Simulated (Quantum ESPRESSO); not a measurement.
# HfO2 (Fm-3m): zone-centre phonons

Aim: the zone-centre modes of HfO2 (Fm-3m).

Calculated with Quantum ESPRESSO 7.5; DFT PBEsol, scalar-relativistic, plane waves, PseudoDojo norm-conserving pseudopotentials.

## Step 1: The structure

It takes space group Fm-3m (No. 225, cubic). The conventional cell has a = 5.115 Å, b = 5.115 Å, c = 5.115 Å, α = 90.00°, β = 90.00°, γ = 90.00°. Hf has 8 O at 2.21 Å nearest. O has 4 Hf at 2.21 Å nearest. Farther neighbours and most contacts between anions are not listed.

## Step 2: A probe with smearing

A cheap run with smearing and empty bands tells whether the crystal has a gap, which decides between fixed occupations and smearing later on.

The input, probe.in:

```
&CONTROL
  calculation = 'scf'
  prefix      = 'x'
  outdir      = './tmp'
  pseudo_dir  = './pseudo'
  tprnfor     = .true.
  tstress     = .true.
  verbosity   = 'high'
/
&SYSTEM
  ibrav       = 0
  nat         = 3
  ntyp        = 2
  ecutwfc     = 92.0
  occupations = 'smearing'
  smearing    = 'gaussian'
  degauss     = 0.01
/
&ELECTRONS
  conv_thr         = 1.0d-07
  mixing_beta      = 0.7
  electron_maxstep = 100
/
ATOMIC_SPECIES
 Hf    178.4900  Hf.upf
 O      15.9990  O.upf
CELL_PARAMETERS angstrom
    -2.557500000    0.000000000    2.557500000
     0.000000000    2.557500000    2.557500000
    -2.557500000    2.557500000    0.000000000
ATOMIC_POSITIONS crystal
 Hf     0.000000000   0.000000000   0.000000000
 O      0.750000000   0.750000000   0.750000000
 O      0.250000000   0.250000000   0.250000000
K_POINTS automatic
 6 6 6 0 0 0
```

The run is started by

```console
$ OMP_NUM_THREADS=1 mpirun -n 4 pw.x -nk 4 -in probe.in > probe.out
```

Output:

```text
[banners, grids, parts of the stress and lines that vanish by symmetry left out]
Program PWSCF v.7.5
     Message from routine setup:
     using ibrav=0 with symmetry is DISCOURAGED, use correct ibrav instead
[...]
kinetic-energy cutoff     =      92.0000  Ry
     charge density cutoff     =     368.0000  Ry
     scf convergence threshold =      1.0E-07
[...]
Exchange-correlation= PBESOL
                           (   1   4  10   8   0   0   0)
[...]
48 Sym. Ops., with inversion, found
[...]
(     0          1          0      )
                  (     0          0          1      )
[...]
(  0.0000000  1.0000000  0.0000000 )
                  ( -0.0000000 -0.0000000  1.0000000 )
[...]
(     1          0         -1      )
                  (     0          0         -1      )
[...]
(     0          1         -1      )
                  (     0          1          0      )
[...]
( -1.0000000  0.0000000  0.0000000 )
                  (  0.0000000  1.0000000 -0.0000000 )
[...]
number of k points=    16  Gaussian smearing, width (Ry)=  0.0100
[...]
End of self-consistent calculation
[...]
the Fermi energy is    13.9972 ev
!    total energy              =    -179.15475576 Ry
[...]
convergence has been achieved in  10 iterations
[...]
atom    1 type  1   force =    -0.00000000    0.00000000    0.00000000
     atom    2 type  2   force =     0.00000000    0.00000000   -0.00000000
     atom    3 type  2   force =    -0.00000000   -0.00000000   -0.00000000
[...]
Total force =     0.000000     Total SCF correction =     0.000000
[...]
total   stress  (Ry/bohr**3)                   (kbar)     P=     -131.65
[...]
XML data file, charge density, pseudopotentials, collected wavefunctions

   JOB DONE.
```

Wall time 5.4 s (4 MPI ranks of Arm Neoverse V2, shared host); 21 s of CPU time.

Numbers from this step:

* volume per atom: 11.15 Å³
* pressure: -13.17 GPa
* gap on the k-mesh: 3.641 eV

A gap of 3.6 eV opens on this mesh, so the crystal is taken as an insulator; the start stands at -13 GPa.

## Step 3: Relaxation

The relaxation runs at a cutoff a fifth above that of the response, since stress converges more slowly with the basis than frequencies do. Forces and stress are brought to rest with tight thresholds.

The input, relax.in:

```
&CONTROL
  calculation   = 'vc-relax'
  prefix        = 'x'
  outdir        = './tmp'
  pseudo_dir    = './pseudo'
  tprnfor       = .true.
  tstress       = .true.
  forc_conv_thr = 2.0d-05
  etot_conv_thr = 1.0d-07
  nstep         = 40
/
&SYSTEM
  ibrav       = 0
  nat         = 3
  ntyp        = 2
  ecutwfc     = 110
  occupations = 'fixed'
  nbnd        = 14
/
&ELECTRONS
  conv_thr         = 1.0d-11
  mixing_beta      = 0.7
  electron_maxstep = 100
/
&IONS
/
&CELL
  press_conv_thr = 0.2
/
ATOMIC_SPECIES
 Hf    178.4900  Hf.upf
 O      15.9990  O.upf
CELL_PARAMETERS angstrom
    -2.557500000    0.000000000    2.557500000
     0.000000000    2.557500000    2.557500000
    -2.557500000    2.557500000    0.000000000
ATOMIC_POSITIONS crystal
 Hf     0.000000000   0.000000000   0.000000000
 O      0.750000000   0.750000000   0.750000000
 O      0.250000000   0.250000000   0.250000000
K_POINTS automatic
 8 8 8 0 0 0
```

The run is started by

```console
$ OMP_NUM_THREADS=1 mpirun -n 4 pw.x -nk 4 -in relax.in > relax.out
```

Output:

```text
[banners, grids, parts of the stress and lines that vanish by symmetry left out]
[banner, memory and clock lines left out]
Program PWSCF v.7.5

[...]
kinetic-energy cutoff     =     110.0000  Ry
     charge density cutoff     =     440.0000  Ry
     scf convergence threshold =      1.0E-11
[...]
energy convergence thresh.=      1.0E-07
     force convergence thresh. =      2.0E-05
     press convergence thresh. =      2.0E-01
     Exchange-correlation= PBESOL
                           (   1   4  10   8   0   0   0)
[...]
48 Sym. Ops., with inversion, found
[...]
number of k points=    29
[...]
End of self-consistent calculation
[...]
highest occupied, lowest unoccupied level (ev):    11.7841   15.4252
!    total energy              =    -179.15478285 Ry
[...]
convergence has been achieved in  22 iterations
[...]
atom    1 type  1   force =    -0.00000000   -0.00000000    0.00000000
     atom    2 type  2   force =     0.00000000    0.00000000   -0.00000000
     atom    3 type  2   force =    -0.00000000   -0.00000000    0.00000000
     Total force =     0.000000     Total SCF correction =     0.000000
[...]
total   stress  (Ry/bohr**3)                   (kbar)     P=     -131.75
[...]
number of bfgs steps    =   0
[...]
CELL_PARAMETERS (angstrom)
[...]
ATOMIC_POSITIONS (crystal)
Hf               0.0000000000       -0.0000000000       -0.0000000000
O                0.7500000000        0.7500000000        0.7500000000
O                0.2500000000        0.2500000000        0.2500000000
[...]
New effective cutoffs (rho, wfc):  459.81  115.09
[...]
End of self-consistent calculation
[...]
highest occupied, lowest unoccupied level (ev):    12.9179   16.7323
!    total energy              =    -179.16016460 Ry
[...]
convergence has been achieved in  10 iterations
[...]
atom    1 type  1   force =     0.00000000   -0.00000000   -0.00000000
     atom    2 type  2   force =    -0.00000000    0.00000000   -0.00000000
     atom    3 type  2   force =     0.00000000   -0.00000000    0.00000000
     Total force =     0.000000     Total SCF correction =     0.000000
[...]
total   stress  (Ry/bohr**3)                   (kbar)     P=       35.06
[...]
number of bfgs steps    =   1
[...]
CELL_PARAMETERS (angstrom)
[...]
ATOMIC_POSITIONS (crystal)
Hf               0.0000000000       -0.0000000000       -0.0000000000
[...]
New effective cutoffs (rho, wfc):  455.56  114.03
[...]
End of self-consistent calculation
[...]
highest occupied, lowest unoccupied level (ev):    12.6802   16.4593
!    total energy              =    -179.16048021 Ry
[...]
convergence has been achieved in  10 iterations
[...]
atom    1 type  1   force =     0.00000000   -0.00000000    0.00000000
     atom    2 type  2   force =     0.00000000   -0.00000000    0.00000000
     atom    3 type  2   force =    -0.00000000   -0.00000000   -0.00000000
     Total force =     0.000000     Total SCF correction =     0.000000
[...]
total   stress  (Ry/bohr**3)                   (kbar)     P=       -3.16
[...]
number of bfgs steps    =   2
[...]
CELL_PARAMETERS (angstrom)
[...]
ATOMIC_POSITIONS (crystal)
[...]
New effective cutoffs (rho, wfc):  455.91  114.12
[...]
End of self-consistent calculation
[...]
highest occupied, lowest unoccupied level (ev):    12.6998   16.4819
!    total energy              =    -179.16048291 Ry
[...]
convergence has been achieved in   6 iterations
[...]
atom    1 type  1   force =    -0.00000000   -0.00000000    0.00000000
     atom    2 type  2   force =     0.00000000   -0.00000000    0.00000000
     atom    3 type  2   force =    -0.00000000    0.00000000   -0.00000000
     Total force =     0.000000     Total SCF correction =     0.000000
[...]
total   stress  (Ry/bohr**3)                   (kbar)     P=       -0.07
[...]
number of bfgs steps    =   3
[...]
small trust_radius: resetting bfgs history
[...]
CELL_PARAMETERS (angstrom)
[...]
ATOMIC_POSITIONS (crystal)
[...]
New effective cutoffs (rho, wfc):  455.92  114.12
[...]
End of self-consistent calculation
[...]
highest occupied, lowest unoccupied level (ev):    12.7004   16.4826
!    total energy              =    -179.16048291 Ry
[...]
convergence has been achieved in   4 iterations
[...]
atom    1 type  1   force =    -0.00000000   -0.00000000   -0.00000000
     atom    2 type  2   force =     0.00000000    0.00000000    0.00000000
     atom    3 type  2   force =     0.00000000    0.00000000    0.00000000
     Total force =     0.000000     Total SCF correction =     0.000000
[...]
total   stress  (Ry/bohr**3)                   (kbar)     P=        0.02
[...]
bfgs converged in   5 scf cycles and   4 bfgs steps
[...]
End of BFGS Geometry Optimization
     Final enthalpy           =    -179.1604829144 Ry
     File ./tmp/x.bfgs deleted, as requested
[...]
CELL_PARAMETERS (angstrom)
[...]
ATOMIC_POSITIONS (crystal)
[...]
O                0.7500000000        0.7500000000        0.7500000000
O                0.2500000000        0.2500000000        0.2500000000
[...]
Final scf calculation at the relaxed structure.
[...]
kinetic-energy cutoff     =     110.0000  Ry
     charge density cutoff     =     440.0000  Ry
     scf convergence threshold =      1.0E-13
[...]
press convergence thresh. =      2.0E-01
     Exchange-correlation= PBESOL
                           (   1   4  10   8   0   0   0)
[...]
48 Sym. Ops., with inversion, found
[...]
number of k points=    29
[...]
End of self-consistent calculation
[...]
highest occupied, lowest unoccupied level (ev):    12.7004   16.4826
!    total energy              =    -179.16048025 Ry
[...]
convergence has been achieved in  18 iterations
[...]
atom    1 type  1   force =     0.00000000    0.00000000    0.00000000
     atom    2 type  2   force =    -0.00000000   -0.00000000   -0.00000000
     atom    3 type  2   force =     0.00000000    0.00000000    0.00000000
     Total force =     0.000000     Total SCF correction =     0.000000
[...]
total   stress  (Ry/bohr**3)                   (kbar)     P=        0.03
[...]
XML data file, charge density, pseudopotentials, collected wavefunctions
```

Wall time 64 s (4 MPI ranks); 4.3 min of CPU time.

Step by step:

```
step  energy less that of the first step (eV)  largest force (eV/Å)  pressure (GPa)  volume (Å³)
   1                                   0.0000                0.0000          -13.18        33.46
   2                                  -0.0732                0.0000            3.51        31.26
   3                                  -0.0775                0.0000           -0.32        31.70
   4                                  -0.0776                0.0000           -0.01        31.66
   5                                  -0.0776                0.0000            0.00        31.66
   6                                  -0.0775                0.0000            0.00        31.66
```

| conventional cell, symmetrised | before | after | change |
| --- | --- | --- | --- |
| a (Å) | 5.115 | 5.022 | -1.8 % |
| b (Å) | 5.115 | 5.022 | -1.8 % |
| c (Å) | 5.115 | 5.022 | -1.8 % |
| volume (Å³/atom) | 11.15 | 10.55 | -5.4 % |

Final coordinates:

```xyz
3
Lattice="-2.5109 0.0000 2.5109 0.0000 2.5109 2.5109 -2.5109 2.5109 0.0000" Properties=species:S:1:pos:R:3 pbc="T T T"
Hf    0.0000    0.0000    0.0000
O    -3.7663    3.7663    3.7663
O    -1.2554    1.2554    1.2554
```

The last row of the table of steps is pw.x's closing run on a basis chosen anew for the final cell, so its energy can jump.

This step gave:

```yaml
volume_per_atom: 10.55 Å³
pressure: 0.003000 GPa
gap_on_the_k_mesh: 3.782 eV
```

The volume changes by -5.4 % from the cell with which this run began.

## Step 4: Self-consistent run for the response

The response is built on this ground state, so it is converged far tighter than an energy would need. With a gap, occupations are fixed, which also allows the response to an electric field.

The input, scf.in:

```
&CONTROL
  calculation = 'scf'
  prefix      = 'x'
  outdir      = './tmp'
  pseudo_dir  = './pseudo'
  tprnfor     = .true.
  tstress     = .true.
/
&SYSTEM
  ibrav       = 0
  nat         = 3
  ntyp        = 2
  ecutwfc     = 92.0
  occupations = 'fixed'
  nbnd        = 14
/
&ELECTRONS
  conv_thr         = 1.0d-12
  mixing_beta      = 0.7
  electron_maxstep = 100
/
ATOMIC_SPECIES
 Hf    178.4900  Hf.upf
 O      15.9990  O.upf
CELL_PARAMETERS angstrom
    -2.510851970    0.000000000    2.510851970
     0.000000000    2.510851970    2.510851970
    -2.510851970    2.510851970    0.000000000
ATOMIC_POSITIONS crystal
 Hf     0.000000000   0.000000000   0.000000000
 O      0.750000000   0.750000000   0.750000000
 O      0.250000000   0.250000000   0.250000000
K_POINTS automatic
 8 8 8 0 0 0
```

The run is started by

```console
$ OMP_NUM_THREADS=1 mpirun -n 4 pw.x -nk 4 -in scf.in > scf.out
```

Output:

```text
[banners, grids, parts of the stress and lines that vanish by symmetry left out]
[banner, memory and clock lines left out]
Program PWSCF v.7.5

[...]
kinetic-energy cutoff     =      92.0000  Ry
     charge density cutoff     =     368.0000  Ry
     scf convergence threshold =      1.0E-12
[...]
Exchange-correlation= PBESOL
                           (   1   4  10   8   0   0   0)
[...]
48 Sym. Ops., with inversion, found
[...]
number of k points=    29
[...]
End of self-consistent calculation
[...]
highest occupied, lowest unoccupied level (ev):    12.7004   16.4826
!    total energy              =    -179.16045398 Ry
[...]
convergence has been achieved in  23 iterations
[...]
atom    1 type  1   force =    -0.00000000   -0.00000000   -0.00000000
     atom    2 type  2   force =     0.00000000    0.00000000    0.00000000
     atom    3 type  2   force =     0.00000000    0.00000000    0.00000000
     Total force =     0.000000     Total SCF correction =     0.000000
[...]
total   stress  (Ry/bohr**3)                   (kbar)     P=       -0.01
[...]
XML data file, charge density, pseudopotentials, collected wavefunctions
```

It took 18 s on 4 MPI ranks; 71 s of CPU time.

Read from the output:

```yaml
pressure: -0.001 GPa
```

The cell stands at -0.001 GPa, close enough for phonons.

(Part 1 of 5 ends here.)

[Host names and launcher messages were left out of these logs when they were recorded.]

[Logs are printed without paths, hosts, clocks, repeated set-up lines and the standing remarks that a program may print on its own settings, such as how far it seeks lower states.]

[Hosts, paths, dates, database ids (printed as entryN), source tags and the programs' standing remarks are cut or masked in the printed files.]
